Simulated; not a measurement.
# Band structure of GeSe

```xyz
2
Lattice="0.0000 3.1724 3.1724 3.1724 0.0000 3.1724 3.1724 3.1724 0.0000" Properties=species:S:1:pos:R:3 pbc="T T T"
Ge    0.0000    0.0000    0.0000
Se    1.5862    1.5862    1.5862
```

Atoms are numbered in the order listed.

The structure comes from a relaxation in the same program, started in the zincblende type, and has space group F-43m. Whether it is a known phase or the ground state wasn't checked.

Theory: DFT, PBE, all-electron LAPW, scalar-relativistic.

Numerical set-up: a Γ-centred 10×10×10 k mesh, Fermi–Dirac smearing of 0.08 eV, basis error target 0.5 meV/atom, no spin polarisation.

Points in fractions of the reciprocal vectors of this cell: Γ (0, 0, 0), X (-0.5, -0.5, 0), U (-0.375, -0.375, 0.25), K (-0.375, 0, 0.375), L (0, 0, 0.5), W (-0.5, -0.25, 0.25). The path joins them by straight lines in the order Γ–X–U–K–Γ–L–W–X; legs that retrace an earlier one aren't tabulated. Energies are in eV from the Fermi level.

List the levels at L between -20 and 4.5 eV.

-13.13, -8.22, -3.00 (×2), -2.51, 2.12 (×2), 3.89.

List the levels at U between -20 and 4.5 eV.

-12.89, -8.56, -4.34, -3.58, -0.65, 1.29, 3.58, 3.75.

List the levels at X between -20 and 4.5 eV.

-12.87, -8.62, -3.81 (×2), -0.88, -0.05.

What is the band gap?

None at this level of theory (metallic, semimetallic, or a small gap that the functional closes).

Cost: the run behind this (2 atoms in its input) needed 42 s of wall time on one thread of Arm Neoverse V1. Command: `dft run input.yaml --threads 1 --pin off --max-ram 2048MiB --backend cpu --events-out ev --progress --plain --runs-dir out`. The host was shared, so the time is rough. The program was a development build.
